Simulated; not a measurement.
# A series in volume ratio on BaTe

Plane-wave density functional theory, PAW datasets, Gaussian smearing 0.05 eV: equation of state, the given cell scaled in volume with shape and atoms relaxed at each volume. The results are calculated, by an electronic-structure code.

The cell before it is scaled or strained (space group F-43m, No. 216):
```
BaTe
1.0
      0.0000     3.9144     3.9144
      3.9144     0.0000     3.9144
      3.9144     3.9144     0.0000
Ba Te
1 1
Direct
  0.00000 0.00000 0.00000
  0.25000 0.25000 0.25000
```

Settings of every row: paw set soft_2; functional PBE; spin treatment none; moment partition spheres; spin axis none; wave cutoff 420 eV; k mesh 8x8x8; symmetry use detected.

Atom hubbard u: 0 on all atoms.

Limits: no spin-orbit coupling, which can matter with elements this heavy; the cell comes from a prototype or a list of computed structures and needn't be the stable phase.

```csv
row,volume ratio,V (Å³/atom),energy above given cell (meV per atom),pressure (GPa)
1,0.945,56.681,11.54,1.176
2,0.96,57.581,5.95,0.822
3,0.98,58.781,?,?
4,1,59.98,0,0.001
5,1.02,61.18,1.34,-0.352
6,1.04,62.38,5.18,-0.67
7,1.07,64.179,15.12,-1.09
8,1.1,65.978,29.44,-1.451
```

Question: what energy above given cell and pressure should row 3 give?

Worked fit of energy above given cell. Take u = (V_r/V)^(2/3) − 1 with V_r = 61.18 Å³ an atom, which is twice the finite (Eulerian) strain; such expansions in the strain, on which the Birch-Murnaghan equation of state is built, carry the rest volume and the bulk modulus. The shown rows have u = 0.05224, 0.04125, 0.01329, 0, -0.01287, -0.0314, -0.04909. Least squares give energy above given cell = 1.338 − 201.25 × u + 7576.2 × u² + 287 × u³ meV per atom; a parabola predicts inner rows, each left out in turn, worse (root mean square 0.01 against 0.0038 meV per atom). All shown rows lie on it to the printed digit. Its lowest point lies at u = 0.0133, or V = 59.98 Å³ an atom, and the curvature there gives the bulk modulus with shape and atoms relaxed, B = (4/9)(1 + u)² E″(u)/V = 18.5 GPa. The withheld row has u = 0.02703, so the fit gives 1.338 − 201.25 × (0.02703) + 7576.2 × (0.02703)² + 287 × (0.02703)³ = 1.44 meV per atom.

The calculation gave 1.44 meV per atom. The fit meets it to the printed digit.

Worked fit of pressure. Take u = (V_r/V)^(2/3) − 1 with V_r = 61.18 Å³ an atom, which is twice the finite (Eulerian) strain; such expansions in the strain, on which the Birch-Murnaghan equation of state is built, carry the rest volume and the bulk modulus. The shown rows have u = 0.05224, 0.04125, 0.01329, 0, -0.01287, -0.0314, -0.04909. Least squares give pressure = −0.3516 + 25.596 × u + 67.43 × u² + 45 × u³ GPa; a parabola predicts inner rows, each left out in turn, worse (root mean square 0.0015 against 0.00052 GPa). All shown rows lie on it to the printed digit. The pressure vanishes at u = 0.0133, or V = 59.98 Å³ an atom, and there the bulk modulus with shape and atoms relaxed is B = −V dP/dV = (2/3)(1 + u) dP/du = 18.5 GPa. The withheld row has u = 0.02703, so the fit gives −0.3516 + 25.596 × (0.02703) + 67.43 × (0.02703)² + 45 × (0.02703)³ = 0.390 GPa.

The calculation gave 0.39 GPa. The fit meets it to the printed digit.

Time and hardware: 8 of the runs behind this (PBE single point; inputs of 2 atoms) took 2.8 to 22 s of wall time each (median 2.9 s), on 2 threads of Arm Neoverse V2. Launch command: `dft run input.yaml --threads 2 --pin off --max-ram 2662MiB --backend cpu --events-out ev --progress --plain --runs-dir out`. The hosts were shared with other jobs. The program was a development build.
